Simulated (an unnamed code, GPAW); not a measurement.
# SnGeHF with GLLB-SC from a Python script

These are simulated results from GPAW 26.7.0, not measurements. The cell was built from a prototype and was relaxed with r2SCAN in plane waves (unnamed code). It may be hypothetical. It is a single sheet, repeated along a and b, with vacuum along c. All runs are without spin polarisation.

The sheet's in-plane cell has a = 4.421 Å, b = 4.421 Å (γ = 120.0°), and its outermost atoms lie 4.13 Å apart along the normal. Ge has 1 H at 1.54 Å and 3 Sn at 2.64 Å; Sn has 1 F at 1.92 Å and 3 Ge at 2.64 Å; H has 1 Ge at 1.54 Å and 6 H at 4.42 Å; F has 1 Sn at 1.92 Å.

GLLB-SC is a model potential. Its fundamental gap is the Kohn-Sham gap plus a derivative discontinuity, which the script evaluates at the band edges among the listed k points. Its total energy isn't variational and serves nothing here.

Input script:

```python
import json
from ase import Atoms
from gpaw import GPAW, PW, FermiDirac

atoms = Atoms(['Ge', 'Sn', 'H', 'F'],
              cell=[[4.4213463, 0.0, 0.0], [-2.21067315, 3.82899821, 0.0], [0.0, 0.0, 32.06586666]],
              scaled_positions=[[0.333333333, 0.666666667, 0.322976704], [0.666666667, 0.333333333, 0.302080036], [0.333333333, 0.666666667, 0.371148543], [0.666666667, 0.333333333, 0.242329773]],
              pbc=True)
calc = GPAW(mode=PW(400), xc='GLLBSC', kpts={'size': (6, 6, 1), 'gamma': True},
            occupations=FermiDirac(0.02), maxiter=100, legacy_gpaw=True, txt='gpaw.txt')
atoms.calc = calc
res = {'energy': atoms.get_potential_energy(force_consistent=True)}
res['electrons'] = calc.get_number_of_electrons()
res['k'] = calc.get_ibz_k_points().tolist()
res['levels'] = [calc.get_eigenvalues(kpt=i).tolist() for i in range(len(res['k']))]
points = [[0.0, 0.0, 0.0], [0.5, 0.0, 0.0], [0.333333, 0.333333, 0.0]]
bands = calc.fixed_density(kpts=points, symmetry='off', nbands=round(res['electrons']) // 2 + 6, convergence={'bands': -2}, txt='bands.txt')
res['points'] = [bands.get_eigenvalues(kpt=i).tolist() for i in range(len(points))]
homo, lumo = bands.get_homo_lumo()
potential = calc.hamiltonian.xc.response.calculate_discontinuity_potential(homo, lumo)
res['discontinuity'] = bands.hamiltonian.xc.response.calculate_discontinuity(potential)
json.dump(res, open('results.json', 'w'))
print('free energy (eV):', round(res['energy'], 5))
```

Command: `python run.py`.

The log gpaw.txt, trimmed of paths, versions and times, then the last line on the terminal. An iter line gives the energy in eV and the logarithms of the changes of orbitals (plane waves alone) and density (c: converged):

```
___ ___ ___ _ _ _
 |   |   |_  | | | |

 | | | | | . | | | |

 |__ |  _|___|_____|  26.7.0
 |___|_|

Input parameters:
  kpts: {gamma: True,
         size: (6, 6, 1)}
  maxiter: 100
  mode: {ecut: 400.0,
         name: pw}
  occupations: {fixmagmom: False,
                name: fermi-dirac,
                width: 0.02}
  xc: GLLBSC

System changes: positions, numbers, cell, pbc, initial_charges, initial_magmoms

Initialize ...

species:
  Ge:
    name:    Germanium
    Z:       32.0
    valence: 4
    core:    28
    charge:  0.0  # [|e|]
    compensation charges:
      type: gauss
      rc: 0.32  # [Å]
      lmax: 2
    cutoffs:
      filter: 1.77  # [Å]
      core: 3.42  # [Å]
    projectors
    | kind |    occ | energy [eV] | rcut [Å] |

    |------|--------|-------------|----------|

    |   4s |  2.000 |     -13.001 |    1.005 |

    |   4p |  2.000 |      -5.408 |    1.005 |

    |    s |        |      14.211 |    1.005 |

    |    p |        |      21.803 |    1.005 |

    |    d |        |       0.000 |    1.005 |

    Using partial waves for Ge as LCAO basis

  Sn:
    name:    Tin
    Z:       50.0
    valence: 14
    core:    36
    charge:  0.0  # [|e|]
    compensation charges:
      type: gauss
      rc: 0.38  # [Å]
      lmax: 2
    cutoffs:
      filter: 2.23  # [Å]
      core: 2.35  # [Å]
    projectors
    | kind |    occ | energy [eV] | rcut [Å] |

    |------|--------|-------------|----------|

    |   5s |  2.000 |     -11.581 |    1.201 |

    |   5p |  2.000 |      -5.035 |    1.270 |

    |   4d | 10.000 |     -27.256 |    1.185 |

    |    s |        |      15.630 |    1.201 |

    |    p |        |      22.176 |    1.270 |

    |    d |        |      -0.045 |    1.185 |

    Using partial waves for Sn as LCAO basis

  H:
    name:    Hydrogen
    Z:       1.0
    valence: 1
    core:    0
    charge:  0.0  # [|e|]
    compensation charges:
      type: gauss
      rc: 0.15  # [Å]
      lmax: 2
    cutoffs:
      filter: 0.85  # [Å]
      core: 0.53  # [Å]
    projectors
    | kind |    occ | energy [eV] | rcut [Å] |

    |------|--------|-------------|----------|

    |   1s |  1.000 |     -10.450 |    0.476 |

    |    s |        |      16.761 |    0.476 |

    |    p |        |       0.000 |    0.476 |

    Using partial waves for H as LCAO basis

  F:
    name:    Fluorine
    Z:       9.0
    valence: 7
    core:    2
    charge:  0.0  # [|e|]
    compensation charges:
      type: gauss
      rc: 0.20  # [Å]
      lmax: 2
    cutoffs:
      filter: 1.14  # [Å]
      core: 0.74  # [Å]
    projectors
    | kind |    occ | energy [eV] | rcut [Å] |

    |------|--------|-------------|----------|

    |   2s |  2.000 |     -36.122 |    0.635 |

    |   2p |  5.000 |     -16.598 |    0.635 |

    |    s |        |      -8.911 |    0.635 |

    |    p |        |      10.613 |    0.635 |

    |    d |        |       0.000 |    0.635 |

    Using partial waves for F as LCAO basis

Reference energy: -227708.526846  # eV

Spin-paired calculation

Convergence criteria:
 Maximum [total energy] change in last 3 cyles: 0.0005 eV / valence electron
 Maximum integral of absolute [dens]ity change: 0.0001 electrons / valence electron
[... 1 lines left out ...]
 Maximum number of scf [iter]ations: 100
 (Square brackets indicate name in SCF output, whereas a 'c' in
 the SCF output indicates the quantity has converged.)

Symmetries present (total): 2

  ( 1  0  0)  (-1  0  0)
  ( 0  1  0)  ( 1  1  0)
  ( 0  0  1)  ( 0  0  1)

36 k-points: 6 x 6 x 1 Monkhorst-Pack grid + [1/12,1/12,0.000000]
13 k-points in the irreducible part of the Brillouin zone
       k-points in crystal coordinates                weights
   0:     0.00000000    0.00000000    0.00000000          1/36
   1:     0.00000000    0.16666667    0.00000000          2/36
   2:     0.00000000    0.33333333    0.00000000          2/36
   3:     0.00000000    0.50000000    0.00000000          1/36
   4:     0.16666667    0.00000000    0.00000000          4/36
   5:     0.16666667    0.16666667    0.00000000          4/36
   6:     0.16666667    0.50000000    0.00000000          4/36
   7:     0.33333333   -0.16666667    0.00000000          2/36
   8:     0.33333333    0.00000000    0.00000000          4/36
   9:     0.33333333    0.33333333    0.00000000          2/36
          ...
  12:     0.50000000    0.50000000    0.00000000          2/36

Wave functions: Plane wave expansion
  Cutoff energy: 400.000 eV
  Number of coefficients (min, max): 9783, 9888
  Pulay-stress correction: 0.000000 eV/Ang^3 (de/decut=0.000000)
  Using FFTW library
  ScaLapack parameters: grid=1x1, blocksize=None
  Wavefunction extrapolation:
    Improved wavefunction reuse through dual PAW basis

Occupation numbers: Fermi-Dirac:
  width: 0.0200  # eV

Eigensolver
   Davidson(niter=2)

Densities:
  Coarse grid: 21*21*150 grid
  Fine grid: 42*42*300 grid
  Total Charge: 0.000000

Density mixing:
  Method: separate
  Backend: msr1
  Linear mixing parameter: 0.05
  old densities: 10
  Width of damping distribution: 1.1
  Damping of long wavelength oscillations: 20

Hamiltonian:
  XC and Coulomb potentials evaluated on a 42*42*300 grid
  Using the GLLBSC Exchange-Correlation functional
  External potential:
    NoExternalPotential

XC parameters: GLLBSC functional being used consists of
  -----------------------------------------------------------------------
  | Weight | Module     | Description                                   |

  -----------------------------------------------------------------------
  |  1.000 | SCREENING  | GGA_X_PBE_SOL with 2 nearest neighbor stencil |

  |  1.000 | RESPONSE   | eps=0.0500 eV                                 |

  |  1.000 | XC         | GGA_C_PBE_SOL with 2 nearest neighbor stencil |

  -----------------------------------------------------------------------

Total number of cores used: 1

Number of atoms: 4
Number of atomic orbitals: 18
Number of bands in calculation: 18
Number of valence electrons: 26
Bands to converge: occupied

... initialized

Initializing position-dependent things.

Density initialized from atomic densities
Creating initial wave functions:
  18 bands from LCAO basis set
Positions:
   0 Ge    -0.000000    2.552665   10.356528    ( 0.0000,  0.0000,  0.0000)
   1 Sn     2.210673    1.276333    9.686458    ( 0.0000,  0.0000,  0.0000)
   2 H     -0.000000    2.552665   11.901200    ( 0.0000,  0.0000,  0.0000)
   3 F      2.210673    1.276333    7.770514    ( 0.0000,  0.0000,  0.0000)

Unit cell:
           periodic     x           y           z      points  spacing
  1. axis:    yes    4.421346    0.000000    0.000000    21     0.1823
  2. axis:    yes   -2.210673    3.828998    0.000000    21     0.1823
  3. axis:    yes    0.000000    0.000000   32.065867   150     0.2138

  Lengths:   4.421346   4.421346  32.065867
  Angles:   90.000000  90.000000 120.000000

Effective grid spacing dv^(1/3) = 0.2017

iter:   1   -19.499109
iter:   2   -17.894505   -0.73  -1.01
iter:   3   -16.675542   -1.31  -1.04
iter:   4   -15.332116   -1.10  -1.18
iter:   5   -15.476425   -2.09  -1.46
iter:   6   -15.072057   -1.99  -1.64
iter:   7   -15.190963   -2.76  -1.69
iter:   8   -15.134657   -2.81  -1.86
iter:   9   -15.161923   -3.55  -2.07
iter:  10   -15.134803   -3.79  -2.32
iter:  11   -15.130864   -3.98  -2.38
iter:  12   -15.140567c  -4.48  -2.84
iter:  13   -15.131693c  -4.99  -3.34
iter:  14   -15.131689c  -5.64  -3.87
iter:  15   -15.130166c  -5.96  -4.09c
iter:  16   -15.131237c  -6.63  -4.07c
iter:  17   -15.131029c  -7.28  -4.95c
iter:  18   -15.131157c  -7.73c -4.87c

Converged after 18 iterations.

Energy contributions relative to reference atoms: (reference = -227708.526846)

Kinetic:        +50.730186
Potential:      -45.491963
External:        +0.000000
XC:             -20.931942
Entropy (-ST):   -0.000000
Local:           +0.562562
SIC:             +0.000000
--------------------------
Free energy:    -15.131157
Extrapolated:   -15.131157

GLLBSC response reference energy: -5.63635 eV (from HOMO)

Showing only first 2 kpts
 Kpt  Band  Eigenvalues  Occupancy
  0    11     -5.63595    2.00000
  0    12     -5.63580    2.00000
  0    13     -5.06879    0.00000
  0    14     -2.20055    0.00000

  1    11     -7.40786    2.00000
  1    12     -6.04460    2.00000
  1    13     -3.58213    0.00000
  1    14     -2.11001    0.00000

Fermi level: -5.34540

Gap: 0.567 eV
Transition (v -> c):
  (s=0, k=0, n=12, [0.00, 0.00, 0.00]) -> (s=0, k=0, n=13, [0.00, 0.00, 0.00])
No difference between direct/indirect transitions

free energy (eV): -15.13116
```

The gap in the log is over the mesh alone; results.json adds the listed points. GLLB-SC gives a gap of 0.80 eV (0.567 eV Kohn-Sham over the listed points plus 0.231 eV discontinuity). On the same cell, plane-wave PBE (unnamed code, 6×6×1 k points and the special points) gives a gap of 0.32 eV and r2SCAN a gap of 0.58 eV; on shared hosts these took about 14 and 41 core-seconds on the 4-atom cell. Spin-orbit coupling, left out in all these runs, can cut or reorder the gap by tenths of an eV, up to about 1 eV with Pb or Bi.

Spin-orbit coupling is left out, which matters wherever the heavy atoms make up the band edges.
